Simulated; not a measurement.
# Which element took the place of Sb in Cs2AgSbCl6?

```xyz
10
Lattice="0.0000 5.4101 5.4101 5.4101 0.0000 5.4101 5.4101 5.4101 0.0000" Properties=species:S:1:pos:R:3 pbc="T T T"
Sb    0.0000    0.0000    0.0000
Ag    5.4101    5.4101    5.4101
Cs    8.1152    8.1152    8.1152
Cs    2.7051    2.7051    2.7051
Cl    5.4101    5.4101    8.1390
Cl    5.4101    5.4101    2.6813
Cl    8.1390    5.4101    5.4101
Cl    2.6813    5.4101    5.4101
Cl    5.4101    8.1390    5.4101
Cl    5.4101    2.6813    5.4101
```

All energies were calculated with an electronic-structure code (PBE; 420 eV; 4×4×4 Γ-centred mesh; cold occupations of width 0.015 eV). Spin: none. Single points at fixed atoms.

Every Sb was replaced by another element on the same fractional sites, and the cell was resized from 31.67 to 30.89 Å³ an atom (6×6×6 Γ-centred mesh, fermi-dirac occupations of width 0.100 eV).

The runs give:

```json
{"quantity": "gap on the mesh (eV)", "Cs2AgSbCl6": "1.36", "the new compound": "0.50"}
{"quantity": "pressure (GPa)", "Cs2AgSbCl6": "0.1", "the new compound": "-1.1"}
{"quantity": "formation energy (eV/atom)", "Cs2AgSbCl6": "-1.337", "the new compound": "-1.411"}
```

Mean Bader charges in e: the swapped site +1.57 → +1.53; Ag +0.61 → +0.65, Cs +0.88 → +0.88, Cl -0.66 → -0.66.

Q: Which of these is the best guess for the element put in?
A. Te
B. In
C. B

A: B. The compound is Cs$_{2}$InAgCl$_{6}$. Its In site carries +1.53 e; In has 3 outer electrons, a Pauling electronegativity of 1.78 and a covalent radius of 1.42 Å, against 5, 2.05 and 1.39 Å for Sb. B has 3, 2.04 and 0.84 Å; Te has 6, 2.10 and 1.38 Å. Charge, size and the count of electrons narrow the choice, and this is the element that was used.

Origins: Cs2AgSbCl6, a known structure type with other elements put in, at an estimated volume; Cs2InAgCl6, a known structure type with other elements put in, at an estimated volume. An invented cell need not be a known compound.

Caveats: atoms and cells are not relaxed; no spin-orbit coupling, which can shift gaps by tenths of an eV; pressure is positive in compression; a dash marks a value that doesn't apply or isn't given.

Of two timed runs behind this (inputs of 10 atoms), the shorter needed 67 s of wall time and the longer 95 s, on one thread (processor not recorded). The program was a development build.
